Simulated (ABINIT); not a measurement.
Runs of ABINIT 10.8.3 (patched build) on AlCl2. Symmetry: P4mm, No. 99, tetragonal system. The conventional cell has a = 4.627 Å, b = 4.627 Å, c = 3.772 Å, α = 90.00°, β = 90.00°, γ = 90.00°. Around Al (site symmetry 4mm) lie 4 Cl at 2.39 Å. Around Cl (site symmetry 2mm) lie 2 Al at 2.39 Å. The cell was built by a generator and needn't be a form met in nature.

```csv
task,level,potentials or basis,cell,k mesh,cutoff (eV),stop of the response cycle (tolvrs),acoustic sum rule (asr),fine-grid cutoff,pulay history (npulayit),inner loops (nnsclo),other keys,gap on the mesh (eV),pressure (GPa),largest force (eV/Å)
phonons,PBE+D3(BJ),"unnamed-code PAW PBE default generated set, frozen core",cell strained at random at fixed volume,4 × 4 × 6,327,1e-09,2,653.073 eV,-,-,-,none,-,0.21
optical spectrum,LDA,PseudoDojo NC SR LDA v0.4.1 standard,volume scaled by 1.08,"8 × 8 × 8, shifted",599,-,-,-,2,3,npulayit = 2; nnsclo = 3,-,-4.6,(a)
single point,LDA,PseudoDojo NC SR LDA v0.4.1 standard,cell stretched,4 × 4 × 5,599,-,-,-,-,-,-,none,(b),0.52
single point,PBE+D3(BJ),"unnamed-code PAW PBE default generated set, frozen core",cell strained at random,4 × 4 × 5,327,-,-,653.073 eV,-,-,-,none,-,0.14
positron lifetime,PBE,JTH PAW PBE v2.0,as given,4 × 4 × 5,517,-,-,1034.03 eV,-,-,nline = 3,none,0.0,0.15
```

Alike in all rows: no spin polarisation; smearing fermi-dirac 0.05 eV.

Problem. Estimate the missing entries.

Solution. (a) 0.56; (b) -4.7.

Caveats: an odd number of electrons without spin polarisation forces a metal (some runs); a magnetic or distorted state may lie lower (some runs); pairwise dispersion overbinds metals, which lowers pressure and volume (some runs); the atomic spheres overlap (some runs); the mesh is coarse for a metal's response (some runs); some modes are imaginary (some runs).

A gap of «none» marks a metal or a gap under the smearing width.

Timing: 5 timed runs behind this needed 7.2 s to 7.7 min of wall time each (median 20 s), on one thread of AMD EPYC 9R45 (Zen 5). For example: LDA single point (3 atoms), 9.9 s; PBE+D3(BJ) single point (3 atoms), 20 s; PBE+D3(BJ) phonon run, 7.7 min. The times give a sense of scale, and aren't a controlled comparison. The hosts were shared with other jobs.
